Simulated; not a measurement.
Method: DFT PBE, scalar-relativistic, plane waves, PAW. All cells share a 420 eV cutoff and Γ-centred k meshes spaced at most about 0.3 Å⁻¹ (about 0.25 or finer for metals, 2π included). No spin polarisation.

All energies are static (0 K, no zero-point motion).

Compare these two cells of BaBe₄, each relaxed at this level.

A.

```
CELL_PARAMETERS angstrom
4.33143 0.00000 0.00000
0.00000 4.33143 0.00000
0.00000 0.00000 4.33143
ATOMIC_POSITIONS crystal
Ba 0.50000 0.50000 0.50000
Be 0.00000 0.00000 0.00000
Be 0.00000 0.50000 0.00000
Be 0.00000 0.00000 0.50000
Be 0.50000 0.00000 0.00000
```

B.

```
CELL_PARAMETERS angstrom
-1.98124 1.98124 5.63719
1.98124 -1.98124 5.63719
1.98124 1.98124 -5.63719
ATOMIC_POSITIONS crystal
Ba 0.00000 0.00000 0.00000
Be 0.75000 0.25000 0.50000
Be 0.25000 0.75000 0.50000
Be 0.30736 0.30736 0.00000
Be 0.69264 0.69264 0.00000
```

Question: Which form is favoured at zero pressure, and by what margin per atom?

Answer: B is lower, by 214 meV/atom. A has space group Pm-3m (No. 221), 16.3 Å³/atom and no gap on its mesh; B has space group I4/mmm (No. 139), 17.7 Å³/atom and no gap. Counting all near atoms (those within 1.25 times the shortest distance at each site; a plus sign parts nearer from farther groups; a slash parts the counts of unlike sites), A has Ba 12+8, Be 2/6 and B has Ba 18+4, Be 4. The lower one is the more open, so pressure narrows the difference. Even the lower one lies +0.41 eV/atom against the reference forms of the elements (uncorrected), so neither is stable at this level. In A, Ba is surrounded by 12 Be at 3.06 Å, 8 Be at 3.75 Å and 6 Ba at 4.33 Å; around Be on a site of symmetry m-3m lie 6 Be at 2.17 Å; Be on a site of symmetry 4/mmm is surrounded by 2 Be at 2.17 Å, 4 Ba at 3.06 Å and 8 Be at 3.06 Å. In B, Ba has 18 Be at 3.45–3.55 Å and 4 Ba at 3.96 Å; Be on a site of symmetry -4m2 is surrounded by 4 Be at 2.08 Å, 4 Be at 2.80 Å and 4 Ba at 3.45 Å; Be on a site of symmetry 4mm has 4 Be at 2.08 Å, 4 Be at 3.09 Å and 5 Ba at 3.47–3.55 Å. Both come from invented guesses. Shaken at random and relaxed again, B falls into a cell with space group Fmmm (No. 69), 254 meV/atom lower and the lowest form computed, so it is a saddle point or a shallow minimum.

Cells without such a test can be saddle points. Some candidate types were left out of the draw beforehand, so a known form may be missing.
